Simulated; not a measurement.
InGa2N3, ordered on the zincblende lattice (P3m1) with 6 atoms a cell, relaxed with r2SCAN. It is trigonal, P3m1 (No. 156); a = 3.293 Å, c = 8.140 Å in the conventional setting, 12.74 Å³ an atom. Around Ga lie 4 N at 1.92–2.00 Å; around Ga lie 4 N at 1.94–2.00 Å; around In lie 4 N at 2.09–2.17 Å; around N lie 4 Ga at 1.94–2.00 Å; around N lie 3 Ga at 2.00 Å and 1 In at 2.17 Å; around N lie 1 Ga at 1.92 Å and 3 In at 2.09 Å.

```
Ga In N
1.0
     3.29300    0.00000    0.00000
    -1.64650    2.85182    0.00000
     0.00000    0.00000    8.13979
Ga In N
2 1 3
Cartesian
  0.0000 0.0000 -0.0638
  1.6465 0.9506 5.5138
  0.0000 1.9012 2.7264
  1.6465 0.9506 7.4573
  0.0000 1.9012 4.8971
  0.0000 0.0000 1.8537
```

4 runs of the program on this cell differ in the functional (and in the settings that go with it). Levels are in eV from each run's valence top; v1 is the last filled band, c1 the first empty one.

Run A, mean stress +5.2 GPa (compression positive):
```tsv
point	v2	v1	c1	c2
Γ	0.00	0.00	0.48	3.36
M	-1.77	-1.18	2.85	4.59
K	-1.82	-1.82	4.66	5.22
```

Run B, mean stress 0.0 GPa (compression positive):
```tsv
point	v2	v1	c1	c2
Γ	0.00	0.00	0.80	3.82
M	-1.83	-1.21	3.22	5.07
K	-1.87	-1.87	5.09	5.70
```

Run C, mean stress -0.8 GPa (compression positive):
```tsv
point	v2	v1	c1	c2
Γ	0.00	0.00	2.24	5.42
M	-1.91	-1.31	4.60	6.65
K	-1.99	-1.96	6.52	7.16
```

Run D, mean stress -0.7 GPa (compression positive):
```tsv
point	v2	v1	c1	c2
Γ	0.00	0.00	1.57	4.70
M	-1.90	-1.29	3.88	5.92
K	-1.97	-1.94	5.80	6.43
```

Problem. Match the runs to PBE, r2SCAN, HSE06, PBE0.

Solution. A is PBE, B is r2SCAN, C is PBE0, D is HSE06. In order of the gap: PBE 0.48, r2SCAN 0.80, HSE06 1.57, PBE0 2.24 eV. The stress vanishes for r2SCAN, which relaxed the cell.

Spin-unpolarised throughout. Whether this structure exists isn't addressed.

The runs are scalar-relativistic, without spin-orbit coupling.

The stress of a hybrid is loosely converged in these runs.

The meshes of the hybrids are coarse, so their gaps aren't converged to the digits shown.

Wall time of the runs with 6 atoms in the input: PBE band structure, 7.9 s; r2SCAN single point, 13 s; PBE relaxation, 53 s; r2SCAN relaxation, 53 s; HSE06 single point, 60 s; PBE0 single point, 63 s. They ran on 4 threads of Arm Neoverse V1. Launch command: `dft run input.yaml --threads 4 --pin off --max-ram 6451MiB --backend cpu --events-out ev --progress --plain --runs-dir out`. This isn't a like-for-like benchmark. The hosts were shared, so the times are rough. The program was a development build.
